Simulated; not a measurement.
Na2S in the antifluorite structure, relaxed with r2SCAN. Space group Fm-3m (No. 225), cubic; a = 6.511 Å in the conventional setting, 23.00 Å³ an atom. Around S lie 8 Na at 2.82 Å; around Na lie 4 S at 2.82 Å.

The axes x, y and z are those of this cell:
```xyz
3
Lattice="0.0000 3.2554 3.2554 3.2554 0.0000 3.2554 3.2554 3.2554 0.0000" Properties=species:S:1:pos:R:3 pbc="T T T"
S     0.0000    0.0000    0.0000
Na    1.6277    1.6277    1.6277
Na    4.8831    4.8831    4.8831
```

Unstrained: The PBE gap is direct at Γ: 2.534 eV. The r2SCAN gap is direct at Γ: 3.088 eV. With HSE06 the gap is 3.526 eV and direct, at Γ. Meshes: PBE 8×8×8, r2SCAN 8×8×8, HSE06 6×6×6. Strains are changes of length per length. After each strain the atoms were relaxed again with r2SCAN within the symmetry that the strain leaves, so tilts or polar shifts that break it weren't tested; points keep the names that they have in the unstrained zone. Spin-unpolarised throughout; all numbers are computed.

(1) Estimate what biaxial +4.86 % in x and y, z held does to the gap.

(2) Apply uniaxial -4.31 % along [111], other directions held. How far does the gap move, against the unstrained cell?

(3) Apply uniaxial -2.78 % along x, other directions held. How far does the gap move, against the unstrained cell?

Results:

(1) PBE: the gap goes from 2.534 to 2.173 eV (-0.361 eV); with r2SCAN the top three valence levels at Γ, degenerate before, become 1+2 from the top over 77 meV. r2SCAN: the gap goes from 3.088 to 2.712 eV (-0.376 eV). HSE06: the gap goes from 3.526 to 3.130 eV (-0.396 eV). The r2SCAN energy rises by 23.0 meV an atom.

(2) PBE: the gap goes from 2.534 to 2.584 eV (+0.050 eV); with r2SCAN the top three valence levels at Γ, degenerate before, become 1+2 from the top over 132 meV. r2SCAN: the gap goes from 3.088 to 3.142 eV (+0.054 eV). HSE06: the gap goes from 3.526 to 3.591 eV (+0.065 eV). The r2SCAN energy rises by 8.1 meV an atom.

(3) PBE: the gap goes from 2.534 to 2.594 eV (+0.060 eV); with r2SCAN the top three valence levels at Γ, degenerate before, become 1+2 from the top over 50 meV. r2SCAN: the gap goes from 3.088 to 3.153 eV (+0.065 eV). The r2SCAN energy rises by 3.3 meV an atom.

The meshes of the hybrids are coarse, so their gaps aren't converged to the digits shown.

The splittings at Γ are without spin-orbit coupling, which regroups them where it is of like size or larger.

Wall-clock times with 3 atoms in the input: PBE single point (4 runs), 2.5 to 3.9 s each; r2SCAN single point (4 runs), 7 to 9.8 s each; HSE06 single point (3 runs), 1.7 to 2.2 min each. They ran on 2 to 4 threads (processor not recorded). Launch command of the longest: `dft run input.yaml --threads 4 --pin off --max-ram 3686MiB --backend cpu --events-out ev --progress --plain --runs-dir out`. The times give a sense of scale, and aren't a controlled comparison. The program was a development build.
